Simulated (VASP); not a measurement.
# NiO (P-6m2) in VASP: notebook

The runs below take NiO through single point, with LDA+U.

Everything below comes from runs of VASP 6.6.1. Logs are shortened: lines on timing, memory, paths and dates and some standing lists are left out, and cuts for length are marked.

## (1) The crystal as given

Symmetry: P-6m2, No. 187, hexagonal system. The conventional cell has a = 2.783 Å, b = 2.783 Å, c = 2.716 Å, α = 90.00°, β = 90.00°, γ = 120.00°. Ni (site symmetry -6m2) is surrounded by 6 O at 2.10 Å. O (site symmetry -6m2) is surrounded by 6 Ni at 2.10 Å.

Measurements of this composition are mostly on another form, of space group No. 225.

## (2) Single point, LDA+U, collinear spin, ferromagnetic start

INCAR

```
SYSTEM = NiO
PREC = Accurate
ENCUT = 520
EDIFF = 1E-7
ISMEAR = 0
SIGMA = 0.05
LREAL = .FALSE.
LASPH = .TRUE.
NELM = 100
ALGO = Normal
ISIF = 2
LWAVE = .FALSE.
LCHARG = .FALSE.
ISPIN = 2
MAGMOM = 1 0
LORBIT = 11
LMAXMIX = 4
LDAU = .TRUE.
LDAUTYPE = 2
LDAUL = 2 -1
LDAUU = 7 0
LDAUJ = 0 0
LDAUPRINT = 1
NBANDS = 19
```

KPOINTS

```
regular mesh
0
G
  8 8 7
  0 0 0
```

POSCAR

```
NiO
1.0
    2.7830607900      0.0000000000      0.0000000000
   -1.3915303900      2.4102013400      0.0000000000
    0.0000000000      0.0000000000      2.7161294400
Ni O
1 1
Direct
    0.0000000000      0.0000000000      0.0000000000
    0.6666666667      0.3333333333      0.5000000000
```

Potentials or basis: VASP PAW LDA potentials, release 64 (Ni, O).

Started as:

```
> cat potpaw_LDA.64/Ni/POTCAR potpaw_LDA.64/O/POTCAR > POTCAR
> mpirun -np 1 vasp_std > vasp.out
```

OUTCAR:

```text
SYSTEM = NiO
   PREC = Accurate
   ENCUT = 520
   EDIFF = 1E-7
   ISMEAR = 0
   LREAL = .FALSE.
   LASPH = .TRUE.
   NELM = 100
   ISIF = 2
   ISPIN = 2
   LORBIT = 11

 ion  position               nearest neighbor table
   1  0.000  0.000  0.000-   2 2.10   2 2.10   2 2.10   2 2.10   2 2.10   2 2.10
   2  0.667  0.333  0.500-   1 2.10   1 2.10   1 2.10   1 2.10   1 2.10   1 2.10

  LATTYP: Found a hexagonal cell.
 ALAT       =     2.7830607900
 C/A-ratio  =     0.9759504535

  Lattice vectors:

 A1 = (   2.7830607900,   0.0000000000,   0.0000000000)
 A2 = (  -1.3915303900,   2.4102013400,   0.0000000000)
 A3 = (   0.0000000000,   0.0000000000,   2.7161294400)

Analysis of symmetry for initial positions (statically):
=====================================================================
 Subroutine PRICEL returns:
 Original cell was already a primitive cell.

 Routine SETGRP: Setting up the symmetry group for a
 hexagonal supercell.

 Subroutine GETGRP returns: Found 12 space group operations
 (whereof 12 operations were pure point group operations)
 out of a pool of 24 trial point group operations.

The static configuration has the point symmetry D_3h.

Analysis of symmetry for dynamics (positions and initial velocities):
=====================================================================
 Subroutine PRICEL returns:
 Original cell was already a primitive cell.

 Routine SETGRP: Setting up the symmetry group for a
 hexagonal supercell.

 Subroutine GETGRP returns: Found 12 space group operations
 (whereof 12 operations were pure point group operations)
 out of a pool of 24 trial point group operations.

The dynamic configuration has the point symmetry D_3h.

Analysis of structural, dynamic, and magnetic symmetry:
=====================================================================
 Subroutine PRICEL returns:
 Original cell was already a primitive cell.

 Routine SETGRP: Setting up the symmetry group for a
 hexagonal supercell.

 Subroutine GETGRP returns: Found 12 space group operations
 (whereof 12 operations were pure point group operations)
 out of a pool of 24 trial point group operations.

The overall configuration has the point symmetry D_3h.

 Subroutine INISYM returns: Found 12 space group operations
 (whereof 12 operations are pure point group operations),
 and found     1 'primitive' translations

----------------------------------------------------------------------------------------

                                     Primitive cell

  volume of cell :      18.2191

  direct lattice vectors                    reciprocal lattice vectors
     2.783060790  0.000000000  0.000000000     0.359316621  0.207451548  0.000000000
    -1.391530390  2.410201340  0.000000000     0.000000000  0.414903097  0.000000000
     0.000000000  0.000000000  2.716129440     0.000000000  0.000000000  0.368170966

  length of vectors
     2.783060790  2.783060784  2.716129440     0.414903096  0.414903097  0.368170966

  position of ions in fractional coordinates (direct lattice)
     0.000000000  0.000000000  0.000000000
     0.666666667  0.333333333  0.500000000

  ion indices of the primitive-cell ions
   primitive index   ion index
                 1           1
                 2           2

----------------------------------------------------------------------------------------

 KPOINTS: regular mesh

Automatic generation of k-mesh.
 Grid dimensions read from file:
 generate k-points for:    8    8    7

 Generating k-lattice:

  Cartesian coordinates                     Fractional coordinates (reciprocal lattice)
     0.044914578  0.025931443  0.000000000     0.125000000 -0.000000000  0.000000000
     0.000000000  0.051862887  0.000000000     0.000000000  0.125000000  0.000000000
     0.000000000  0.000000000  0.052595852     0.000000000  0.000000000  0.142857143

  Length of vectors
     0.051862887  0.051862887  0.052595852

  Shift w.r.t. Gamma in fractional coordinates (k-lattice)
     0.000000000  0.000000000  0.000000000

 Subroutine IBZKPT returns following result:
 ===========================================

 Found     40 irreducible k-points:

 Following reciprocal coordinates:
            Coordinates               Weight
  0.000000  0.000000  0.000000      1.000000
  0.125000 -0.000000  0.000000      6.000000
  0.250000 -0.000000  0.000000      6.000000
  0.375000 -0.000000  0.000000      6.000000
  0.500000 -0.000000  0.000000      3.000000
  0.125000  0.125000  0.000000      6.000000
[... 16 lines left out ...]
  0.250000 -0.000000  0.285714     12.000000
  0.375000 -0.000000  0.285714     12.000000
 [... further k-points ...]
   k-points           NKPTS =     40   k-points in BZ     NKDIM =     40   number of bands    NBANDS=     19
   number of dos      NEDOS =    301   number of ions     NIONS =      2
   total plane-waves  NPLWV =  11520
   dimension x,y,z NGX =    24 NGY =   24 NGZ =   20
   dimension x,y,z NGXF=    48 NGYF=   48 NGZF=   40
[... 88 lines left out ...]

  o =  0.1608  v =  0.0000  0.0000  0.0000  0.0000  0.0000 -0.0000  0.9116 -0.0000 -0.4111 -0.0000      0.0000  0.0000  0.0000  0.0000  0.0000  0.0000  0.0000  0.0000  0.0000  0.0000
  o =  0.1608  v =  0.0000  0.0000  0.0000  0.0000  0.0000 -0.0000  0.4111 -0.0000  0.9116  0.0000      0.0000  0.0000  0.0000  0.0000  0.0000  0.0000  0.0000  0.0000  0.0000  0.0000
  o =  0.9823  v =  0.0000  0.0000  0.0000  0.0000  0.0000 -0.4948 -0.0000 -0.0000  0.0000 -0.8690      0.0000  0.0000  0.0000  0.0000  0.0000  0.0000  0.0000  0.0000  0.0000  0.0000
  o =  0.9823  v =  0.0000  0.0000  0.0000  0.0000  0.0000  0.8690  0.0000  0.0000  0.0000 -0.4948      0.0000  0.0000  0.0000  0.0000  0.0000  0.0000  0.0000  0.0000  0.0000  0.0000
  o =  0.9864  v =  0.0000  0.0000  0.0000  0.0000  0.0000  0.0000 -0.0000 -1.0000 -0.0000  0.0000      0.0000  0.0000  0.0000  0.0000  0.0000  0.0000  0.0000  0.0000  0.0000  0.0000
  o =  0.9877  v = -0.0000 -0.0000 -1.0000 -0.0000 -0.0000  0.0000  0.0000  0.0000  0.0000  0.0000      0.0000  0.0000  0.0000  0.0000  0.0000  0.0000  0.0000  0.0000  0.0000  0.0000
  o =  0.9896  v = -0.6262  0.0000 -0.0000 -0.0000  0.7797  0.0000  0.0000  0.0000  0.0000  0.0000      0.0000  0.0000  0.0000  0.0000  0.0000  0.0000  0.0000  0.0000  0.0000  0.0000
  o =  0.9896  v = -0.7797 -0.0000  0.0000 -0.0000 -0.6262  0.0000  0.0000  0.0000  0.0000  0.0000      0.0000  0.0000  0.0000  0.0000  0.0000  0.0000  0.0000  0.0000  0.0000  0.0000
  o =  1.0275  v =  0.0000  0.9116 -0.0000 -0.4111 -0.0000  0.0000  0.0000  0.0000  0.0000  0.0000      0.0000  0.0000  0.0000  0.0000  0.0000  0.0000  0.0000  0.0000  0.0000  0.0000
  o =  1.0275  v = -0.0000  0.4111 -0.0000  0.9116 -0.0000  0.0000  0.0000  0.0000  0.0000  0.0000      0.0000  0.0000  0.0000  0.0000  0.0000  0.0000  0.0000  0.0000  0.0000  0.0000

 number of electron      16.0000004 magnetization       1.9999936

 Free energy of the ion-electron system (eV)
  ---------------------------------------------------
  ext. energy  EPLUGINS =         0.00000000
  ---------------------------------------------------
  free energy    TOTEN  =       -10.65784668 eV

  energy without entropy =      -10.65784668  energy(sigma->0) =      -10.65784668

 E-fermi :   7.0839     XC(G=0): -13.1577

 val. band max:        6.8773936100   @ k =   0.0000   0.0000   0.0000
 cond. band min:       8.1798891765   @ k =   0.3750   0.2500   0.0000
 fundamental gap:      1.3024955665
 Fermi energy:         7.0838582472

 spin component 1

 k-point     1 :       0.0000    0.0000    0.0000
  band No.  band energies     occupation
      1     -12.2057      1.00000
      2      -0.2888      1.00000
      3       0.2549      1.00000
      4       0.2549      1.00000
      5       0.6923      1.00000
      6       0.6923      1.00000
[... 505 lines left out ...]
      6       2.0373      1.00000
[... 11 lines left out ...]
     18      39.6624      0.00000
     19      39.7733      0.00000

 [... further k-points ...]

 spin component 2

 k-point     1 :       0.0000    0.0000    0.0000
  band No.  band energies     occupation
      1     -11.8379      1.00000
      2       0.7658      1.00000
      3       1.7199      1.00000
      4       1.7199      1.00000
      5       4.8691      1.00000
      6       6.8774      1.00000
[... 505 lines left out ...]
      6       4.5221      1.00000
[... 11 lines left out ...]
     18      41.8760      0.00000
     19      42.7034      0.00000

 [... further k-points ...]

------------------------ aborting loop because EDIFF is reached ----------------------------------------

  FORCE on cell =-STRESS in cart. coord.  units (eV):
  Direction    XX          YY          ZZ          XY          YZ          ZX
  --------------------------------------------------------------------------------------
  -------------------------------------------------------------------------------------
  Total       -1.2634177     -1.2634177     -2.9218032     -0.0000000      0.0000000      0.0000000
  in kB     -111.1043454   -111.1043450   -256.9419742     -0.0000002      0.0000000      0.0000000
  external PRESSURE =    -159.7168882 kB  Pullay stress =       0.0000000 kB

 VOLUME and BASIS-vectors are now :
 -----------------------------------------------------------------------------
  energy-cutoff  :      520.00
  volume of cell :       18.22
      direct lattice vectors                 reciprocal lattice vectors
     2.783060790  0.000000000  0.000000000     0.359316621  0.207451548  0.000000000
    -1.391530390  2.410201340  0.000000000     0.000000000  0.414903097  0.000000000
     0.000000000  0.000000000  2.716129440     0.000000000  0.000000000  0.368170966

 POSITION                                       TOTAL-FORCE (eV/Angst)
 -----------------------------------------------------------------------------------
      0.00000      0.00000      0.00000         0.000000      0.000000      0.000000
      1.39153      0.80340      1.35806        -0.000000      0.000000      0.000000
 -----------------------------------------------------------------------------------
    total drift:                               -0.000000      0.000000      0.000000

  FREE ENERGIE OF THE ION-ELECTRON SYSTEM (eV)
  ---------------------------------------------------
  free  energy   TOTEN  =       -10.6578466792 eV

  energy  without entropy=      -10.6578466792  energy(sigma->0) =      -10.65784668

 total charge

# of ion       s       p       d       tot
------------------------------------------
    1        0.352   0.442   8.264   9.059
    2        1.543   3.424   0.000   4.967
--------------------------------------------------
tot          1.895   3.866   8.264  14.025

 magnetization (x)

# of ion       s       p       d       tot
------------------------------------------
    1        0.006   0.009   1.747   1.761
    2        0.015   0.207   0.000   0.222
--------------------------------------------------
tot          0.021   0.215   1.747   1.983
```

Run time: 28 s. Hardware: 1 thread of Intel Xeon Platinum 8488C (Sapphire Rapids), shared host; peak memory 0.14 GiB.

Results:

```yaml
Free_energy: -10.6578 eV
Pressure: -16.0 GPa
Band_gap_on_the_k_mesh: 1.30 eV, indirect (least direct gap 1.75 eV)
Net_moment: 2.00 μB per cell
Site_moments: Ni +1.76; O +0.22 μB
Valence_electrons_inside_the_program's_atomic_spheres: Ni 9.06; O 4.97
```

Stress tensor (GPa, compression positive):
```
-11.11   0.00   0.00
  0.00 -11.11   0.00
  0.00   0.00 -25.69
```

Levels at points of the mesh, in eV from the valence-band top:
Spin up:
| k point | band 5 | band 6 | band 7 | band 8 | band 9 | band 10 | band 11 | band 12 | band 13 | band 14 |
| --- | --- | --- | --- | --- | --- | --- | --- | --- | --- | --- |
| (0.00, 0.00, 0.00) | -6.19 | -6.19 | -2.42 | -0.63 | -0.63 | 1.75 | 13.63 | 16.84 | 16.84 | 19.46 |
| (0.50, 0.00, 0.00) | -6.52 | -4.81 | -4.00 | -2.32 | -0.74 | 6.39 | 9.65 | 14.17 | 17.51 | 18.21 |
Spin down:
```
           k point  band 5  band 6  band 7  band 8  band 9  band 10
(0.00, 0.00, 0.00)   -2.01    0.00    0.00    1.80    1.80     2.14
(0.50, 0.00, 0.00)   -2.92   -2.48   -1.81    1.63    3.04     6.72
```

Eigenvalues of the final occupation matrices:
| site | spin | trace | eigenvalues |
| --- | --- | --- | --- |
| site 1 d | 1 | 5.02 | 0.99 0.99 0.99 1.03 1.03 |
| site 1 d | 2 | 3.27 | 0.16 0.16 0.98 0.98 0.99 |

Caveat: an odd mesh through Γ misses points on the zone boundary, where band edges often lie; a cell with one magnetic atom can't hold antiferromagnetic order, which such compounds often take.

## (3) Single point, LDA+U, collinear spin, antiferromagnetic start

This run uses another cell than the first one: it holds 4 atoms, not 2.

INCAR

```
PREC = Accurate
ENCUT = 520
EDIFF = 1E-6
ISMEAR = 0
SIGMA = 0.05
LREAL = False
LASPH = True
NELM = 120
ALGO = Normal
ISIF = 2
LWAVE = False
LCHARG = False
ISPIN = 2
MAGMOM = 1 -1 0 0
LORBIT = 11
LMAXMIX = 4
LDAU = True
LDAUTYPE = 2
LDAUL = 2 -1
LDAUU = 7 0
LDAUJ = 0 0
LDAUPRINT = 1
GGA = CA
```

KPOINTS

```
regular mesh
0
Gamma
  7 4 7
```

POSCAR

```
NiO
1.0
    1.3915304000      2.4102013400      0.0000000000
   -4.1745911800      2.4102013400      0.0000000000
    0.0000000000      0.0000000000      2.7161294400
Ni O
2 2
Direct
    0.0000000000      0.0000000000      0.0000000000
    0.5000000000      0.5000000000      0.0000000000
    0.5000000000      0.8333333333      0.5000000000
    0.0000000000      0.3333333333      0.5000000000
```

Potentials or basis: VASP PAW LDA potentials, release 64 (Ni, O).

Started as:

```
> cat potpaw_LDA.64/Ni/POTCAR potpaw_LDA.64/O/POTCAR > POTCAR
> mpirun -np 1 vasp_std > vasp.out
```

Run time: 51 s. Hardware: 1 thread of Intel Xeon Platinum 8488C (Sapphire Rapids), shared host; peak memory 0.17 GiB.

Results (log left out):

* Free energy: -21.3862 eV
* Pressure: -16.6 GPa
* Largest force: 0.113 eV/Å
* Band gap on the k mesh: 2.00 eV
* Net moment: 0.00 μB per cell
* Site moments: Ni +1.72, -1.72; O +0.07, -0.07 μB
* Valence electrons inside the program's atomic spheres: Ni 9.06; O 4.96

Forces on the atoms (eV/Å):
```
Ni  -0.098  0.056  0.000
Ni  -0.098  0.056  0.000
O    0.098 -0.056  0.000
O    0.098 -0.056  0.000
```

Stress tensor (GPa, compression positive):
```
-11.80   0.11   0.00
  0.11 -11.68   0.00
  0.00   0.00 -26.45
```

Levels at points of the mesh, in eV from the valence-band top:
Spin up:
| k point | band 12 | band 13 | band 14 | band 15 | band 16 | band 17 | band 18 | band 19 | band 20 |
| --- | --- | --- | --- | --- | --- | --- | --- | --- | --- |
| (0.00, 0.00, 0.00) | -1.96 | -1.80 | -1.36 | -0.02 | 0.00 | 2.00 | 2.24 | 2.78 | 6.86 |
| (0.00, 0.50, 0.00) | -2.20 | -1.95 | -1.03 | -0.99 | -0.60 | 2.00 | 2.70 | 4.79 | 4.95 |
Spin down:
| k point | band 14 | band 15 | band 16 | band 17 | band 18 | band 19 |
| --- | --- | --- | --- | --- | --- | --- |
| (0.00, 0.00, 0.00) | -1.36 | -0.02 | 0.00 | 2.00 | 2.24 | 2.78 |
| (0.00, 0.50, 0.00) | -1.03 | -0.99 | -0.60 | 2.00 | 2.70 | 4.79 |

Eigenvalues of the final occupation matrices:
```
    site  spin  trace               eigenvalues
site 1 d     1   5.01  0.99 0.99 0.99 1.02 1.02
site 1 d     2   3.29  0.17 0.17 0.98 0.99 0.99
site 2 d     1   3.29  0.17 0.17 0.98 0.99 0.99
site 2 d     2   5.01  0.99 0.99 0.99 1.02 1.02
```

Caveat: an odd mesh through Γ misses points on the zone boundary, where band edges often lie.

## (4) Single point, LDA+U, collinear spin, zero start

INCAR

```
SYSTEM = NiO
ALGO = Normal
EDIFF = 1E-6
ENCUT = 520
ISIF = 2
ISMEAR = 0
ISPIN = 2
LASPH = .True.
LCHARG = .False.
LDAU = .True.
LDAUJ = 0 0
LDAUL = 2 -1
LDAUPRINT = 1
LDAUTYPE = 2
LDAUU = 7 0
LMAXMIX = 4
LORBIT = 11
LREAL = .False.
LWAVE = .False.
MAGMOM = 0 0
NELM = 150
PREC = Accurate
SIGMA = 0.05
```

KPOINTS

```
k-points
0
Gamma
  8 8 7
  0 0 0
```

POSCAR

```
NiO
1.0
    2.7830607900      0.0000000000      0.0000000000
   -1.3915303900      2.4102013400      0.0000000000
    0.0000000000      0.0000000000      2.7161294400
Ni O
1 1
Direct
    0.0000000000      0.0000000000      0.0000000000
    0.6666666667      0.3333333333      0.5000000000
```

Started as:

```
> cat potpaw_LDA.64/Ni/POTCAR potpaw_LDA.64/O/POTCAR > POTCAR
> mpirun -np 1 vasp_std > vasp.out
```

Run time: 15 s. Hardware: 1 thread of Intel Xeon Platinum 8488C (Sapphire Rapids), shared host; peak memory 0.13 GiB.

It converged, with:

```
Free energy                                           : -8.8644 eV
Pressure                                              : -30.5 GPa
Band gap on the k mesh                                : none (metal or under the smearing width)
Net moment                                            : 0.00 μB per cell
Valence electrons inside the program's atomic spheres : Ni 9.29; O 4.84
```

Stress tensor (GPa, compression positive):
```
-26.97   0.00   0.00
  0.00 -26.97   0.00
  0.00   0.00 -37.60
```

Levels at points of the mesh, in eV from the Fermi level:
Spin up:
```
           k point  band 6  band 7  band 8  band 9  band 10  band 11
(0.00, 0.00, 0.00)   -0.90   -0.90   -0.23   -0.23     2.36    14.69
(0.50, 0.00, 0.00)   -1.74   -1.50   -1.06    0.93     7.13    10.12
```
Spin down:
```
           k point  band 4  band 5  band 6  band 7  band 8  band 9  band 10  band 11  band 12
(0.00, 0.00, 0.00)   -4.39   -2.82   -0.90   -0.90   -0.23   -0.23     2.36    14.69    17.77
(0.50, 0.00, 0.00)   -4.03   -3.21   -1.74   -1.50   -1.06    0.93     7.13    10.12    15.19
```

Eigenvalues of the final occupation matrices:
```csv
site,spin,trace,eigenvalues
site 1 d,1,4.32,0.71 0.71 0.96 0.96 0.98
site 1 d,2,4.32,0.71 0.71 0.96 0.96 0.98
```

Caveat: the pressure on the cell as given is tens of GPa.

## (5) The reference run

An earlier run on the cell as given: functional PBE; potentials or basis VASP PAW PBE potentials, release 64 (Ni, O); cutoff 520 eV; k mesh 11 × 11 × 10; occupations fermi-dirac, width 0.05 eV; collinear spin, ferromagnetic start; starting moments [1.0, 0.0] μB.

* Pressure: 4.8 GPa
* Band gap on the k mesh: none (metal or under the smearing width)
* Net moment: 1.84 μB per cell
* Site moments: Ni +1.39; O +0.40 μB
* Valence electrons inside the program's atomic spheres: Ni 9.01; O 4.95

## (6) The runs side by side

| level | potentials or basis | spin | U | k mesh | smearing | supercell matrix | gap on the mesh (eV) | pressure (GPa) | moment (μB) |
| --- | --- | --- | --- | --- | --- | --- | --- | --- | --- |
| LDA+U | VASP PAW LDA potentials, release 64 (Ni, O) | collinear, ferromagnetic start | Ni d U = 7 eV | 8 × 8 × 7 | gaussian 0.05 eV | - | 1.30 | -16.0 | 2.00 |
| LDA+U | VASP PAW LDA potentials, release 64 (Ni, O) | collinear, antiferromagnetic start | Ni d U = 7 eV | 7 × 4 × 7 | gaussian 0.05 eV | [1, 1, 0, -1, 1, 0, 0, 0, 1] | 2.00 | -16.6 | 0.00 |
| LDA+U | VASP PAW LDA potentials, release 64 (Ni, O) | collinear, zero start | Ni d U = 7 eV | 8 × 8 × 7 | gaussian 0.05 eV | - | none | -30.5 | 0.00 |
| PBE | VASP PAW PBE potentials, release 64 (Ni, O) | collinear, ferromagnetic start | - | 11 × 11 × 10 | fermi-dirac 0.05 eV | - | none | 4.8 | 1.84 |

Alike in all rows: task single point; cell as given; cutoff (eV) 520.

Caveats: an odd mesh through Γ misses points on the zone boundary, where band edges often lie (some runs); a cell with one magnetic atom can't hold antiferromagnetic order, which such compounds often take (some runs); the pressure on the cell as given is tens of GPa (some runs); semilocal functionals often make such compounds metallic where correlation or magnetic order opens a gap, which also shifts bond lengths (some runs).

Total energies depend on the potentials used, so only differences within one code and one set of settings carry meaning.
